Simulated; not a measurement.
# fluorite-structured ThS2

The computed numbers are results of PBE, scalar-relativistic (no spin polarisation) in a plane-wave PAW code at 420 eV, Γ-centred 6×6×6 mesh, 0.05 eV Gaussian smearing; PAW files: the program's generated set soft_2.

```xyz
3
Lattice="0.0000 3.3378 3.3378 3.3378 0.0000 3.3378 3.3378 3.3378 0.0000" Properties=species:S:1:pos:R:3 pbc="T T T"
Th    0.0000    0.0000    0.0000
S     1.6689    1.6689    1.6689
S     5.0067    5.0067    5.0067
```

The start was a prototype's sites filled with these elements. The Crystallography Open Database lists the compound in space group Pnma, so this is a trial structure.

The cell is relaxed to zero pressure at this level.

Path: Γ–X–U | K–Γ–L–W–X, with Γ = (0.000, 0.000, 0.000), X = (0.500, 0.000, 0.500), U = (0.625, 0.250, 0.625), K = (0.375, 0.375, 0.750), L = (0.500, 0.500, 0.500), W = (0.500, 0.250, 0.750) in reciprocal vectors of the calculation's cell.

Problem. Is it a metal or an insulator, and if it has a gap, where are the band edges on this path?

Solution. An insulator with a gap of 2.55 eV on the path, the valence band topping between K and Γ and the conduction band bottoming at Γ; the smallest direct gap is 2.63 eV.

Levels between -4 and 4 eV from the Fermi level at the path's named points:
| point | below E_F (eV) | above E_F (eV) |
| --- | --- | --- |
| Γ | -1.55 -1.55 -1.55 | 1.30 1.30 2.39 2.39 2.39 2.85 3.16 3.16 3.16 3.90 |
| X | -3.35 -3.35 -1.95 -1.95 -1.33 | 1.31 1.55 2.01 2.01 2.36 2.66 2.66 3.25 3.47 3.95 |
| U and K | -3.80 -3.29 -2.64 -1.72 -1.49 | 1.45 1.92 2.03 2.20 2.25 2.54 2.78 3.28 3.40 |
| L | -3.17 -2.91 -2.38 -2.38 | 1.55 2.08 2.08 2.17 2.17 2.40 2.90 2.90 3.07 |
| W | -2.78 -2.78 -1.84 -1.46 | 1.61 2.04 2.04 2.27 2.33 2.33 2.75 3.31 3.42 |

Formal charges Th⁴⁺, S²⁻ balance and leave closed shells on every ion, so a band insulator is expected, and the gap is 2.55 eV.

Within 0.6 eV of the edges the projected states are 80 % S 3p at the top of the valence band and 60 % Th 5f at the bottom of the conduction band. Crossing the gap moves an electron from the anion's filled p shell to the metal's empty orbitals, as in ionic insulators.

Run time: 10 s on 2 threads of Arm Neoverse V1, with other jobs on the host, peak memory 0.36 GiB.

Semilocal functionals underestimate band gaps, commonly by a third or more. No spin–orbit coupling, a notable omission for heavy elements.
